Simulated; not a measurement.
A plane-wave DFT run (scalar-relativistic PAW potentials unless the input names others): input and command.

```yaml
crystal:
  lattice:
    - [3.3342908423, 1.9250537154, 6.5403774932]
    - [-3.3342908423, 1.9250537154, 6.5403774932]
    - [0.0, -3.8501074307, 6.5403774932]
  atoms:
    - { symbol: Li, position: [0.1593492362, 0.1593492362, 0.1593492362] }
    - { symbol: Li, position: [0.8406507638, 0.8406507638, 0.8406507638] }
    - { symbol: Sc, position: [0.3371477768, 0.3371477768, 0.3371477768] }
    - { symbol: Sc, position: [0.6628522232, 0.6628522232, 0.6628522232] }
    - { symbol: Br, position: [0.573605872, 0.9266326164, 0.248735335] }
    - { symbol: Br, position: [0.248735335, 0.573605872, 0.9266326164] }
    - { symbol: Br, position: [0.9266326164, 0.248735335, 0.573605872] }
    - { symbol: Br, position: [0.426394128, 0.0733673836, 0.751264665] }
    - { symbol: Br, position: [0.751264665, 0.426394128, 0.0733673836] }
    - { symbol: Br, position: [0.0733673836, 0.751264665, 0.426394128] }
basis:
  ecutwfc: 420
kpoints:
  mp_grid: { grid: [6, 6, 6] }
hamiltonian:
  xc: pbe
  dispersion: d3bj
scf:
  occupations: { method: gaussian, width: 0.1 }
output:
  forces: true
  eigenvalues: true
  stress: true
```

```bash
dft run input.yaml --threads 1 --pin off --max-ram 2560MiB --backend cpu --events-out ev --progress --plain --runs-dir out
```

Abridged log:
```
Pseudopotentials: kind: paw
Pseudopotential: Li, paw, valence charge 3, recommended cutoff 420 eV (normal)
Pseudopotential: Sc, paw, valence charge 11, recommended cutoff 420 eV (normal)
Pseudopotential: Br, paw, valence charge 7, recommended cutoff 420 eV (normal)
Functional definition: PBE
Crystal: 10 atoms, lattice volume = 251.884 Å³
Basis set: ecut = 420 eV, 4917 PW (Γ), exchange–correlation on 108×108×108 points (8 copies of the dense FFT grid, shifted against one another)
Bands: 45, of which v1, the nominal top of the filled ones, is band 35 counted from 1 (34 counted from 0)
Symmetry: 6 space group operations
Space group: R-3 (ITA 148), of the structure as read, at distance tolerance 6.3e-5 Å
k-points: 40 of 216
Initial density: superposition of atomic densities (neutral atoms: chi_scale 0, normalization atom), corrected by the library's trained network
Initial wavefunctions: pseudopotential atomic-orbital guess
Functional: x = pbe(κ = 0.804, μ = 0.21951497), c = pbe(β = 0.06672455)
SCF iter   1: F=—  HF=-21397.362136 eV  |F-HF|=—  |Δ(HF+E_count)|=         —  Δρ=1.10e-3  dr2=6.02e-3  ethr=1.77e-3  ⟨swp⟩=9.8  Hψ=8875  notcnv=0
SCF iter   2: F=—  HF=-21397.365843 eV  |F-HF|=—  |Δ(HF+E_count)|=   3.71e-3  Δρ=8.26e-4  dr2=2.67e-3  ethr=8.61e-6  ⟨swp⟩=3.5  Hψ=4298  notcnv=0
SCF iter   3: F=—  HF=-21397.365497 eV  |F-HF|=—  |Δ(HF+E_count)|=   3.45e-4  Δρ=4.84e-4  dr2=1.41e-3  ethr=3.81e-6  ⟨swp⟩=2.0  Hψ=2517  notcnv=0
SCF iter   4: F=—  HF=-21397.365341 eV  |F-HF|=—  |Δ(HF+E_count)|=   1.56e-4  Δρ=3.32e-4  dr2=5.41e-4  ethr=2.01e-6  ⟨swp⟩=2.8  Hψ=2676  notcnv=0
SCF iter   5: F=—  HF=-21397.365246 eV  |F-HF|=—  |Δ(HF+E_count)|=   9.47e-5  Δρ=1.16e-4  dr2=6.46e-5  ethr=7.73e-7  ⟨swp⟩=2.9  Hψ=3107  notcnv=0
SCF iter   6: F=—  HF=-21397.365124 eV  |F-HF|=—  |Δ(HF+E_count)|=   1.23e-4  Δρ=3.21e-5  dr2=3.50e-6  ethr=9.24e-8  ⟨swp⟩=2.7  Hψ=3024  notcnv=0
SCF iter   7: F=—  HF=-21397.365123 eV  |F-HF|=—  |Δ(HF+E_count)|=   2.46e-7  Δρ=6.96e-6  dr2=1.18e-7  ethr=5.00e-9  ⟨swp⟩=2.0  Hψ=2672  notcnv=0
SCF iter   8: F=-21397.365123 eV  HF=-21397.365123 eV  |F-HF|=7.28e-9  |Δ(HF+E_count)|=   1.24e-7  Δρ=2.59e-6  dr2=2.33e-8  ethr=1.43e-10  ⟨swp⟩=10.5  Hψ=7326  notcnv=0
SCF 1 converged in 8 iterations: F = -21397.365123 eV  dr2 = 2.33e-8
SCF converged after 8 iterations
Free energy (F): -21397.365123 eV
Harris-Foulkes:  -21397.365123 eV  (|F-HF|=7.28e-9)
Internal energy: -21397.311151 eV  (E = F + TS)
E sigma→0 (E₀):  -21397.338137 eV
Entropy (-TS):   -0.053973 eV (-5.397 meV/atom)
Fermi energy:    6.924714 eV
  E_disp       = -2.628990  (pairwise vdW)
--- Forces (eV/Å), atoms counted from 1 ---
  atom   1  Li     0.00000000     0.00000000    -0.00808754
  atom   2  Li     0.00000000     0.00000000     0.00808754
  atom   3  Sc     0.00000000     0.00000000     0.01003828
  atom   4  Sc     0.00000000     0.00000000    -0.01003828
  atom   5  Br     0.01077626     0.00042720     0.00012561
  atom   6  Br    -0.00575810     0.00911891     0.00012561
  atom   7  Br    -0.00501816    -0.00954611     0.00012561
  atom   8  Br    -0.01077626    -0.00042720    -0.00012561
  atom   9  Br     0.00575810    -0.00911891    -0.00012561
  atom  10  Br     0.00501816     0.00954611    -0.00012561
--- Stress (GPa, compression-positive) ---
       -1.817305       0.000000       0.000000
        0.000000      -1.817305       0.000000
        0.000000       0.000000      -1.797149
  P = ⅓ Tr σ = -1.8106 GPa (-18.106 kbar)
```

Apart from outputs, empty bands and the relaxation, which only the reference makes, the input differs from a reference run on usual settings in hamiltonian.dispersion: not typed → "d3bj". The reference, at the same geometry, ended its own course with pressure 0.00 GPa, largest force 0.005 eV/Å, no gap on the mesh. This run converged in 8 SCF iterations with an energy at zero smearing 263 meV/atom below the reference's (the Hamiltonian itself differs), pressure -1.81 GPa, largest force 0.011 eV/Å, no gap on the mesh.

It took 20 s on 1 thread of Oxide Virtual Turin-like Processor (Zen 5), with other jobs on the host, peak memory 0.74 GiB.